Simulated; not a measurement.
Method: DFT PBE, scalar-relativistic, plane waves, PAW. Settings: cutoff 420 eV, Γ-centred meshes spaced at most about 0.3 Å⁻¹ (2π included), Gaussian smearing. No spin polarisation.

Temperature and zero-point effects are left out.

Task: Which of these relaxed structures of Li3Si2N3 is the lowest in energy?
A.

```
Li Si N
1.0
     4.60243    0.00000    0.00000
     1.58081    4.42408    0.00000
     1.67894    1.63285    4.11139
Li Si N
3 2 3
Direct
  0.90073 0.40813 0.39557
  0.28364 0.65596 0.46149
  0.83796 0.81255 0.82921
  0.26677 0.08517 0.86933
  0.52442 0.30863 0.09574
  0.90180 0.35289 0.83697
  0.54591 0.19430 0.49624
  0.23876 0.68237 0.01545
```

B.

```
Li Si N
1.0
     4.30297   -2.60049    0.00000
     4.30297    2.60049    0.00000
    -1.28358    0.00000    8.13978
Li Si N
6 4 6
Direct
  0.72218 0.92668 0.19668
  0.30047 0.71966 0.03802
  0.96305 0.25647 0.24311
  0.92668 0.72218 0.69668
  0.71966 0.30047 0.53802
  0.25647 0.96305 0.74311
  0.88148 0.43034 0.92032
  0.59021 0.16038 0.90538
  0.43034 0.88148 0.42032
  0.16038 0.59021 0.40538
  0.21724 0.41294 0.87906
  0.61704 0.81282 0.93031
  0.81386 0.17701 0.76734
  0.81282 0.61704 0.43031
  0.41294 0.21724 0.37906
  0.17701 0.81386 0.26734
```

Result: A. The other, B, lies 69 meV/atom higher. Forms: A P1; B Cc. Counting N atoms around Li and Si (those within 1.25 times the shortest such distance or 1.15 times the sum of covalent radii; a plus sign parts nearer from farther groups; a slash parts the counts of unlike sites): A has Li 2+1/3, Si 3; B has Li 3/3+1, Si 3. A and B both hold Si–Si pairs. Origin: A, invented; B, invented, then shaken at random and relaxed again.

Cells relaxed within their symmetry can be saddle points. Some candidate types were left out of the draw beforehand, so a known form may be missing.
